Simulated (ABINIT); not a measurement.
Set up this calculation in ABINIT 10.8.3 (patched build), as the native input.

| Property | Result |
| --- | --- |
| Task | single point |
| Functional | PBE |
| Potentials or basis | PseudoDojo NC SR PBE v0.4.1 standard |
| Cutoff | 952 eV |
| k mesh | 7 × 7 × 6 |
| Occupations | fermi-dirac, width 0.05 eV |
| Spin | no spin polarisation |

The system is PtS.

```
Pt S
1.0
     3.52876    0.00000    0.00000
    -1.76438    3.05600    0.00000
     0.00000    0.00000    3.44390
Pt S
1 1
Direct
  0.00000 0.00000 0.00000
  0.66667 0.33333 0.50000
```

The cell comes from a database or a generator and needn't be the stable form of this composition.

The input as run:

run.abi

```
# Pseudopotentials
pp_dirpath "./"
pseudos "Pt.upf, S.upf"

# Structure
acell 6.6683923784 6.6683923909 6.5080205818
rprim
     1.0000000000     0.0000000000     0.0000000000
    -0.4999999991     0.8660254043     0.0000000000
     0.0000000000     0.0000000000     1.0000000000
ntypat 2
znucl 78 16
natom 2
typat 1 2
xred
     0.0000000000     0.0000000000     0.0000000000
     0.6666666667     0.3333333333     0.5000000000

# Plane-wave basis
ecut 35.0

# k points
kptopt 1
ngkpt 7 7 6
nshiftk 1
shiftk 0.0 0.0 0.0

# Exchange and correlation
ixc 11

# Bands and occupations
nband 16
occopt 3
tsmear 0.05 eV

# SCF cycle
nstep 100
tolvrs 1.0e-10

# Output
iomode 3
prtwf 0
prteig 0
prtebands 0
enunit 1
prtden 1
prtvha 1
prtvclmb 1
prtpot 1
prtelf 1
```

Potentials or basis: PseudoDojo NC SR PBE v0.4.1 standard.

Run with:

```bash
$ mpirun --bind-to none -np 4 abinit run.abi > log 2>&1
```

It gave:

* Band gap on the k mesh: none (metal or under the smearing width)
* Valence electrons inside the program's atomic spheres: Pt 14.51; S 3.74

Wall time 11 s on 4 MPI ranks on Arm Neoverse V2, on a shared host, peak memory 0.28 GiB a rank.
